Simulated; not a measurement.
(111) slab of diamond Si, 44.7 Å thick as cut, ended by F

PAW, plane waves, no spin–orbit coupling unless named; atoms relaxed with PBEsol, the curve by HSE06. The curve holds the local part of the PAW potentials, so its shape inside matter depends on the files.

```
Si F
1.0
     2.71639   -2.71639    0.00000
     0.00000    2.71639   -2.71639
    34.75468   34.75468   34.75468
Si F
30 2
Direct
  0.00458 0.00163 0.87059
  0.00103 0.99942 0.24620
  0.00120 0.00014 0.40243
  0.00229 0.00068 0.55865
  0.00377 0.00119 0.71487
  0.00113 0.99921 0.12955
  0.00094 0.99965 0.28528
  0.00145 0.00034 0.44150
  0.00275 0.00095 0.59772
  0.00401 0.00134 0.75394
  0.33444 0.66590 0.14206
  0.33427 0.66635 0.29828
  0.33482 0.66703 0.45450
  0.33615 0.66763 0.61072
  0.33738 0.66802 0.76693
  0.33437 0.66580 0.18117
  0.33440 0.66653 0.33735
  0.33514 0.66718 0.49358
  0.33652 0.66765 0.64980
  0.33770 0.66809 0.80599
  0.66768 0.33250 0.19415
  0.66774 0.33323 0.35035
  0.66852 0.33387 0.50658
  0.66992 0.33433 0.66280
  0.67106 0.33477 0.81897
  0.66771 0.33272 0.23321
  0.66785 0.33345 0.38943
  0.66890 0.33400 0.54565
  0.67038 0.33450 0.70187
  0.67125 0.33495 0.85807
  0.00447 0.00161 0.89736
  0.00119 0.99918 0.10277
```

Planar mean of the electrostatic potential energy along the normal, from the vacuum level:

(z (Å), v (eV)): (0.00, 0.00), (0.30, 0.00), (0.74, 0.00), (1.04, 0.00), (1.34, 0.00), (1.63, 0.00), (2.08, 0.00), (2.38, 0.00), (2.68, 0.00), (2.97, 0.00), (3.42, 0.00), (3.72, 0.00), (4.01, 0.00), (4.31, -0.01), (4.76, -0.03), (5.05, -0.11), (5.35, -0.36), (5.65, -2.00), (6.09, -5.69), (6.39, -6.18), (6.69, -5.32), (6.99, -6.12), (7.43, -12.59), (7.73, -16.02), (8.03, -18.17), (8.32, -18.12), (8.77, -14.31), (9.07, -10.18), (9.36, -6.32), (9.66, -4.85), (10.11, -6.45), (10.40, -10.39), (10.70, -14.46), (11.00, -17.15), (11.44, -18.05), (11.74, -15.93), (12.04, -12.55), (12.49, -6.42), (12.78, -4.84), (13.08, -5.30), (13.38, -8.01), (13.82, -14.30), (14.12, -17.04), (14.42, -18.36), (14.71, -17.21), (15.16, -12.71), (15.46, -8.34), (15.76, -5.42), (16.05, -4.80), (16.50, -7.84), (16.80, -12.19), (17.09, -15.70), (17.39, -17.91), (17.84, -17.30), (18.13, -14.72), (18.43, -10.74), (18.73, -6.67), (19.17, -4.79), (19.47, -6.09), (19.77, -9.79), (20.07, -13.99), (20.51, -17.84), (20.81, -18.18), (21.11, -16.26), (21.40, -13.08), (21.85, -6.82), (22.15, -4.94), (22.44, -5.13), (22.74, -7.50), (23.19, -13.83), (23.48, -16.73), (23.78, -18.32), (24.23, -16.37), (24.52, -13.26), (24.82, -8.93), (25.12, -5.66), (25.57, -5.08), (25.86, -7.33), (26.16, -11.61), (26.46, -15.32), (26.90, -18.29), (27.20, -17.58), (27.50, -15.14), (27.79, -11.35), (28.24, -5.75), (28.54, -4.77), (28.84, -5.78), (29.13, -9.19), (29.58, -15.19), (29.88, -17.60), (30.17, -18.29), (30.47, -16.59), (30.92, -11.55), (31.21, -7.28), (31.51, -5.06), (31.81, -4.99), (32.25, -8.99), (32.55, -13.32), (32.85, -16.40), (33.15, -18.23), (33.59, -16.70), (33.89, -13.78), (34.19, -9.52), (34.48, -5.95), (34.93, -4.95), (35.23, -6.87), (35.52, -11.02), (35.82, -14.91), (36.27, -18.19), (36.56, -17.82), (36.86, -15.53), (37.31, -9.72), (37.60, -6.05), (37.90, -4.79), (38.20, -5.53), (38.64, -10.82), (38.94, -14.77), (39.24, -17.34), (39.54, -18.35), (39.98, -15.66), (40.28, -12.13), (40.58, -7.78), (40.87, -5.22), (41.32, -5.45), (41.62, -8.41), (41.91, -12.78), (42.21, -16.06), (42.66, -18.35), (42.96, -17.00), (43.25, -14.25), (43.55, -10.12), (44.00, -5.28), (44.29, -4.85), (44.59, -6.46), (44.89, -10.42), (45.33, -15.95), (45.63, -18.04), (45.93, -18.01), (46.23, -15.89), (46.67, -10.31), (46.97, -6.39), (47.27, -4.84), (47.56, -5.32), (48.01, -10.24), (48.31, -14.35), (48.60, -17.08), (49.05, -18.08), (49.35, -16.01), (49.64, -12.68), (49.94, -8.31), (50.39, -4.89), (50.68, -5.28), (50.98, -7.91), (51.28, -12.26), (51.72, -17.09), (52.02, -18.48), (52.32, -17.32), (52.62, -14.61), (53.06, -8.16), (53.36, -5.17), (53.66, -5.78), (53.95, -6.16), (54.40, -3.58), (54.70, -0.82), (54.99, -0.23), (55.29, -0.06), (55.74, -0.01), (56.04, 0.00), (56.33, 0.00), (56.63, 0.00), (57.08, 0.00), (57.37, 0.00), (57.67, 0.00), (57.97, 0.00), (58.41, 0.00), (58.71, 0.00), (59.01, 0.00), (59.31, 0.00), (59.75, 0.00), (60.05, 0.00)

(1) How far below the vacuum level do the top filled and the lowest empty level lie, by each functional?

## Answers

(1) PBEsol: 6.51 and 5.93 eV (gap 0.58 eV, a 6×6×1 mesh); HSE06: 7.11 and 5.80 eV (gap 1.31 eV, a 4×4×1 mesh). Either level can be a surface state and not a band edge of the crystal.

Run times: 4 timed runs behind this (inputs of 2 to 32 atoms) took 2.1 to 54 s of wall time each, on one NVIDIA GB200 or GB300 GPU, with 8 threads of Arm Neoverse V2. For example: PBEsol single point (2 atoms), 2.1 s on one NVIDIA GB300 GPU, with 8 threads; HSE06 single point (2 runs, 2 to 32 atoms), 20 to 54 s each on one NVIDIA GB200 or GB300 GPU, with 8 threads. The times give a sense of scale, and aren't a controlled comparison. The hosts were shared with other jobs. The program was a development build.
